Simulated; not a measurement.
# Ga2Pt from its elements: all-electron against pseudopotential results

```yaml
crystal:
  lattice:
    - [0.00000, 2.96106, 2.96106]
    - [2.96106, 0.00000, 2.96106]
    - [2.96106, 2.96106, 0.00000]
  atoms:
    - { symbol: Ga, position: [0.25000, 0.25000, 0.25000] }
    - { symbol: Ga, position: [0.75000, 0.75000, 0.75000] }
    - { symbol: Pt, position: [0.00000, 0.00000, 0.00000] }
```

The cell comes from a relaxation on PAW files under the same functional, begun from a database entry that needn't be the ground state.

Level of theory: DFT with PBEsol, scalar-relativistic, in the program; a Γ-centred 11×11×11 k mesh, Fermi–Dirac smearing of 0.05 eV, no spin polarisation. LAPW: all electrons, basis error target 0.5 meV/atom; PAW: frozen-core files, cutoff 420 eV.

The elements are taken as Ga alpha-Ga, Pt fcc, each relaxed on PAW files under the same functional and computed by the same method as the compound; zero-point and thermal terms are left out.

Spin–orbit coupling is left out, which matters for the heavy atoms. The PAW files were made under PBE.

Question: Give the formation energy by each method, with the residual pressure at this cell and the LAPW gap.

Answer: 

```csv
method,ΔE(formation) (eV/atom),P at this cell (GPa),gap (eV)
LAPW,-0.576,0.04,0.00
PAW,-0.577,0.00,–
```

Question: Give the LAPW value for one formula unit in kJ/mol.

Answer: -0.576 eV/atom × 3 atoms × 96.485 kJ/(mol·eV) = -166.7 kJ/mol, at zero temperature and without zero-point motion.

Of two timed runs behind this (inputs of 3 atoms), the shorter took 4.8 s of wall time and the longer 90 s, on one thread of Arm Neoverse V1. Launch command: `dft run input.yaml --threads 1 --pin off --max-ram 3072MiB --backend cpu --events-out ev --progress --plain --runs-dir out`. The hosts were shared, and the program was a development build.
